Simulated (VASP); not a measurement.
Set up this calculation in VASP 6.6.1, as the native input.

- Task: relaxation of the atoms
- Functional: PBE
- Potentials or basis: VASP PAW PBE potentials, release 64 (Li_sv, F)
- Cutoff: 520 eV
- k mesh: 9 × 9 × 1
- Occupations: gaussian, width 0.03 eV
- Spin: no spin polarisation
- Dipole correction: yes
- Further INCAR settings: ALGO = Normal; EDIFF = 1e-06; IBRION = 2; EDIFFG = -0.01; NSW = 90

The structure of LiF lies in POSCAR:

```
LiF
1.0
    2.8666675000      0.0000000000      0.0000000000
    0.0000000000      2.8666675000      0.0000000000
    0.0000000000      0.0000000000     16.0270400000
Li F
2 2
Direct
    0.0000000000      0.0000000000      0.4367618700
    0.5000000000      0.5000000000      0.5632381300
    0.5000000000      0.5000000000      0.4367618700
    0.0000000000      0.0000000000      0.5632381300
```

The cell was built by a generator and needn't be a form met in nature.

One way to write it, as run:

INCAR

```
  PREC = Accurate
  ENCUT = 520
  EDIFF = 1E-6
  ISMEAR = 0
  SIGMA = 0.03
  LREAL = False
  LASPH = True
  NELM = 120
  ALGO = Normal
  ISIF = 2
  LWAVE = False
  LCHARG = False
  LDIPOL = True
  IDIPOL = 3
  DIPOL = 0.5 0.5 0.500
  GGA = PE
  IBRION = 2
  NSW = 90
  EDIFFG = -0.01
  KPAR = 2
```

KPOINTS

```
regular mesh
0
Gamma
  9 9 1
```

Potentials or basis: VASP PAW PBE potentials, release 64 (Li_sv, F).

The run is started by

```sh
$ cat potpaw_PBE.64/Li_sv/POTCAR potpaw_PBE.64/F/POTCAR > POTCAR
$ mpirun -np 2 vasp_std > vasp.out
```

It gave:

```yaml
Energy_gained_by_relaxing: 6.3 meV/atom
Ionic_steps: 7
Largest_force_after_relaxing: 0.003 eV/Å
Band_gap_on_the_k_mesh: 6.78 eV, indirect (least direct gap 6.87 eV)
```

Wall time 76 s on 2 MPI ranks on Intel(R) Xeon(R) Platinum 8259CL CPU @ 2.50GHz (Skylake/Cascade Lake) (shared host), peak memory 0.24 GiB a rank.
